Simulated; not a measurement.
The elements of this relaxed trial crystal are hidden behind letters.

```
lattice vectors (Å)
   3.9097    0.0000    0.0000
   0.0000    3.9097    0.0000
   0.0000    0.0000   13.2695
fractional positions
X 0.0000 0.0000 0.8752
X 0.0000 0.0000 0.1248
X 0.0000 0.0000 0.3802
X 0.0000 0.0000 0.6198
X 0.5000 0.5000 0.0000
Z 0.5000 0.5000 0.2164
Z 0.5000 0.5000 0.5000
Z 0.5000 0.5000 0.7836
```

Theory: DFT PBE, scalar-relativistic, plane waves, PAW. Plane waves to 420 eV, an 8×8×4 mesh through Γ for the 8-atom cell and 0.10 eV Gaussian smearing; no spin polarisation.

| Quantity | Value |
| --- | --- |
| Space group | P4/mmm (No. 123) |
| Conventional cell | a = 3.910 Å, c = 13.270 Å |
| Volume per atom | 25.35 Å³ |
| Density | 4.13 g/cm³ |
| Formation energy | −0.34 eV/atom |
| Gap on the 8×8×4 mesh of the 8-atom cell | 0 eV (a metal) |

Energies are uncorrected and count from the elements' standard states at the same level.

**Question.** X is an s-block element of period 3 and Z is a p-block element of period 5. Which elements are they?

**Answer.** X = Mg, Z = Te, so the formula is Mg5Te3. Density times volume gives a mean mass of 4.13 × 25.35/1.6605 = 63.1 u per atom, and this set has 63.0 u. Among the elements that the hints allow, noble gases aside, only these give it. Mg on a site of symmetry 4mm has 4 Te at 3.02 Å, 6 Mg at 3.22–3.39 Å and 4 Mg at 3.91 Å; around Mg on a second site of symmetry 4mm lie 1 Mg at 3.18 Å, 4 Te at 3.19 Å, 1 Mg at 3.39 Å, 4 Te at 3.52 Å and 4 Mg at 3.91 Å; Te on a site of symmetry 4mm has 5 Mg at 2.87–3.02 Å, 4 Mg at 3.52 Å and 5 Te at 3.76–3.91 Å; 2 more sites not described.

Spin–orbit coupling, which can matter for Te, is left out. Symmetry constrained the relaxation, so the result can be a saddle point. Another cell of the same search, in R3m, lies 48 meV/atom lower, so this cell isn't the stable form at this level.

Time and hardware: 3 of the runs behind this (PBE cell relaxation; inputs of 8 atoms) needed 69 s to 4.5 min of wall time each, on one thread of Intel Xeon Platinum 8259CL (Skylake/Cascade Lake). Launch command: `dft run input.yaml --threads 1 --pin off --max-ram 2560MiB --backend cpu --events-out ev --progress --plain --runs-dir out`. The hosts were shared, and the program was a development build.
